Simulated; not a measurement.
Relaxing Sr3Pt

The calculation used an electronic-structure code, DFT PBE, scalar-relativistic, plane waves, PAW. Cutoff 420 eV, Γ-centred k mesh, Gaussian smearing, no spin polarisation in the final step.

A relaxed cell is given with its space group left out.

```
Sr Pt
1.0
     0.00000    4.01425    4.01425
     4.01425    0.00000    4.01425
     4.01425    4.01425    0.00000
Sr Pt
3 1
Cartesian
  4.0143 4.0143 4.0143
  2.0071 2.0071 2.0071
  6.0214 6.0214 6.0214
  0.0000 0.0000 0.0000
```

Energies over the elements count from the elements' standard structures at the same level, with no empirical corrections.

Problem. What space group does it have?

Solution. Fm-3m (No. 225). Conventional cell: a = 8.029 Å. Sr on Wyckoff site b (1 atom of the primitive cell) has 8 Sr at 3.48 Å and 6 Pt at 4.01 Å; Sr on Wyckoff site c (2 atoms of the primitive cell) has 4 Pt at 3.48 Å, 4 Sr at 3.48 Å and 6 Sr at 4.01 Å; around Pt lie 8 Sr at 3.48 Å and 6 Sr at 4.01 Å.

Problem. How far does it lie from the elements in energy?

Solution. -0.05 eV/atom.

Problem. Is it a metal?

Solution. Yes, bands cross the Fermi level on the 10×10×10 mesh.

The final run used a 10×10×10 mesh on its 4-atom cell and 0.10 eV smearing. The k mesh leaves about 4 meV/atom of noise in metals. Spin–orbit coupling is left out. The cell came from a trial start, so Sr3Pt may not exist in this structure.

Cost: 2 runs of about 0.59 core-minutes in all, on Arm Neoverse V1 (shared hosts).